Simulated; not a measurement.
## zincblende-structured YbO: what the numbers say

Computed with an electronic-structure code (plane waves, PAW, 420 eV cutoff): PBE, scalar-relativistic, no spin polarisation, 12×12×12 k-mesh, Gaussian smearing of 0.05 eV; PAW files: the program's generated set soft_2.

This is a trial structure; measured cells of the compound in the Crystallography Open Database are in space group Fm-3m (rock salt).

The relaxed structure (symmetry read at 0.01 Å). Symmetry: F-43m, No. 216, cubic system. The conventional cell has a = 5.224 Å, b = 5.224 Å, c = 5.224 Å, α = 90.00°, β = 90.00°, γ = 90.00°. Yb (site symmetry -43m) has 4 O at 2.26 Å as nearest neighbours. Around O (site symmetry -43m) lie 4 Yb at 2.26 Å. (Shells end 15 % past the nearest neighbour.)

Results at this level of theory:

| Quantity | Value |
| --- | --- |
| Volume | 17.82 Å³/atom |
| Band gap | 0.21 eV |
| Smallest direct gap | 0.30 eV |
| Bader charges | Yb 1.46; O -1.46 e |
| f electrons (orthogonalised atomic orbitals) | Yb 13.74 |
| Formation energy from the elements (0 K, uncorrected) | -2.80 eV/atom |
| Bulk modulus (Birch–Murnaghan) | 87 GPa |
| Pressure derivative B0′ | 4.4 |
| Shear modulus (Hill) | 33 GPa |
| Young's modulus | 88 GPa |
| Poisson's ratio | 0.33 |
| Elastically stable | yes |

Formal charges Yb²⁺, O²⁻ balance and leave closed shells on every ion, so a band insulator is expected, and the gap is 0.21 eV.

Bader charges against formal ones: Yb +1.46 (+2), O −1.46 (−2). The cations give up 73 % of the formal charge; Bader charges stay under formal ones because the anions' density reaches into the cations' basins.

Question: How stiff is it, in energy terms?

Answer: B0·V0 = 87.3 GPa × 17.82 Å³ = 9.71 eV/atom sets the scale: near the minimum ΔE ≈ ½ B0 V0 x², with x = V/V0 − 1, and a pressure of 0.9 GPa squeezes the volume by about 1 %. At the ends of the curve: x = −5.5 % predicts 14.7 meV/atom and the run gives 16.2; x = +10.0 % predicts 48.6 meV/atom and the run gives 40.9. The lopsidedness is anharmonic: atoms resist being pushed together more than being pulled apart.

Question: Which Debye temperature follows from the elastic moduli?

Answer: K = 87 GPa and G = 33 GPa (Hill). With a density of 8.809 g/cm³ (mean mass 94.5 u, 17.82 Å³/atom), K = 87.3 and G = 33.1 GPa from the unrounded constants, v_l = √((K + 4G/3)/ρ) = 3860 m/s and v_t = √(G/ρ) = 1940 m/s. The mean [(1/v_l³ + 2/v_t³)/3]^(−1/3) is 2170 m/s, and θ_D = (ħ/k_B)(6π²/V)^(1/3) v_m ≈ 250 K, with V the volume an atom.

Spin–orbit coupling, which matters for such heavy elements, is left out.

Wall time of the runs with 2 atoms in the input, where recorded: PBE single point (8 runs), 3 to 21 s each; PBE elastic-constant run, 2 min. They ran on 2 threads of Arm Neoverse V1. Launch command: `dft run input.yaml --threads 2 --pin off --max-ram 2662MiB --backend cpu --events-out ev --progress --plain --runs-dir out`. Each time covers all that its run computed. The hosts were shared with other jobs. The program was a development build.
